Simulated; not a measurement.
An input:

```yaml
crystal:
  lattice:
    - [2.7438197135, 0.0, 0.0]
    - [0.0, 2.7438197135, 0.0]
    - [0.0, 0.0, 2.7438197135]
  atoms:
    - { symbol: Ti, position: [0.0, 0.0, 0.0] }
hamiltonian:
  xc: blyp
  pseudopotentials:
    kind: paw
    paw:
      Ti: "pseudopotentials/Ti.paw"
basis:
  ecutwfc: 420
  fft_grid_basis: typed
kpoints:
  mp_grid: { grid: [13, 13, 13], shift: [0, 0, 0] }
magnetization:
  spin_polarized: false
scf:
  occupations: { method: fermi_dirac, width: 0.1 }
  lower_state_search: "off"
output:
  stress: true
```

Output

```
Engine: dft, aarch64-unknown-linux-gnu
Pseudopotentials: kind: paw
Pseudopotential: Ti, paw, valence charge 12, recommended cutoff 420 eV (normal) 
Functional definition: BLYP
  parameter beta = 0.0042
  parameter a = 0.04918
  parameter b = 0.132
  parameter c = 0.2533
  parameter d = 0.349
  exchange = b88_x(beta = beta)
  correlation = lyp_c(a = a, b = b, c = c, d = d)
Crystal: 1 atoms, lattice volume = 20.657 Å³
Basis set: ecut = 420 eV, 437 PW (Γ), exchange–correlation on 40×40×40 points (8 copies of the dense FFT grid, shifted against one another)
Bands: 10, of which v1, the nominal top of the filled ones, is band 6 counted from 1 (5 counted from 0)
Symmetry: 48 space group operations
Space group: Pm-3m (ITA 221), of the structure as read, at distance tolerance 2.7e-5 Å
k-points: 84 of 2197
Non-local potential: Ti, projectors of the file, l = 0: 3, l = 1: 2, l = 2: 3, l = 3: 1
PAW form: soft (Blöchl's): semilocal exchange-correlation on the pseudo side does not see the compensation charge
PAW frozen core: Ti, regenerated for the run's functional, and the local potential with it (the file was generated under x = pbe(κ = 0.804, μ = 0.2195149727645171), c = pbe(β = 0.06672455060314922))
PAW one-centre angular grid: Ti, 590 points (default); XC on 64 Gauss nodes
Initial density: superposition of atomic densities (neutral atoms: chi_scale 0, normalization atom), corrected by the library's trained network
Initial wavefunctions: pseudopotential atomic-orbital guess
Functional: x = b88, c = lyp
SCF iter   1: F=—  HF=-2505.213203 eV  |F-HF|=—  |Δ(HF+E_count)|=         —  Δρ=1.69e-2  dr2=7.86e-2  ethr=1.77e-3  ⟨swp⟩=4.8  Hψ=4733  notcnv=0
SCF iter   2: F=—  HF=-2505.194466 eV  |F-HF|=—  |Δ(HF+E_count)|=   1.87e-2  Δρ=5.88e-3  dr2=1.01e-2  ethr=6.55e-4  ⟨swp⟩=2.0  Hψ=1779  notcnv=0
SCF iter   3: F=—  HF=-2505.192592 eV  |F-HF|=—  |Δ(HF+E_count)|=   1.87e-3  Δρ=1.67e-3  dr2=5.91e-4  ethr=8.45e-5  ⟨swp⟩=1.9  Hψ=968  notcnv=0
SCF iter   4: F=—  HF=-2505.192687 eV  |F-HF|=—  |Δ(HF+E_count)|=   9.54e-5  Δρ=2.78e-4  dr2=1.21e-5  ethr=4.93e-6  ⟨swp⟩=2.1  Hψ=1034  notcnv=0
SCF iter   5: F=—  HF=-2505.192707 eV  |F-HF|=—  |Δ(HF+E_count)|=   1.99e-5  Δρ=2.39e-5  dr2=1.16e-7  ethr=1.00e-7  ⟨swp⟩=2.3  Hψ=1180  notcnv=0
SCF iter   6: F=-2505.192707 eV  HF=-2505.192707 eV  |F-HF|=2.45e-10  |Δ(HF+E_count)|=   2.25e-8  Δρ=3.95e-6  dr2=2.62e-9  ethr=8.33e-10  ⟨swp⟩=3.9  Hψ=2406  notcnv=0
SCF 1 converged in 6 iterations: F = -2505.192707 eV  dr2 = 2.62e-9
SCF converged after 6 iterations
Free energy (F): -2505.192707 eV
Harris-Foulkes:  -2505.192707 eV  (|F-HF|=2.45e-10)
Internal energy: -2505.111982 eV  (E = F + TS)
E sigma→0 (E₀):  -2505.152344 eV
Entropy (-TS):   -0.080725 eV (-80.725 meV/atom)
Fermi energy:    11.091037 eV
--- Per-component energies (eV) ---
  E_band       = -181.290871
  E_kinetic    = 272.147365
  E_local      = -954.145371  (includes V_loc(G=0)·N_el)
  E_nonlocal   = 10.238079
  E_hartree    = 390.207567
  E_xc         = -94.599430
  E_vxc        = -118.200539  (∫ρ·V_xc dr)
  E_paw        = -1056.881435  (= ΣΔE_a)
  E_vpaw       = -171.743752  (= ΣTr[D̂ρ^β])
  E_aug_tail   = 0.000113  (compensation charges beyond the density's cutoff)
  E_ewald      = -1072.095804
  E_core_change = 0.016934  (= ΣΔE_core)
  E_smearing   = -0.080725  (= −TS)
  E_closure    = 0.000000  (closes the sum)
  Σ components = -2505.192707   (vs F -2505.192707, Δ=0.00e0)
--- Stress (GPa, compression-positive) ---
       -4.940649       0.000000       0.000000
        0.000000      -4.940649       0.000000
        0.000000       0.000000      -4.940649
  P = ⅓ Tr σ = -4.9406 GPa (-49.406 kbar)
```

Cost: the BLYP equation of state behind this needed 0.74 s of wall time on 2 threads of Arm Neoverse V1. The host was shared with other jobs. The program was a development build.
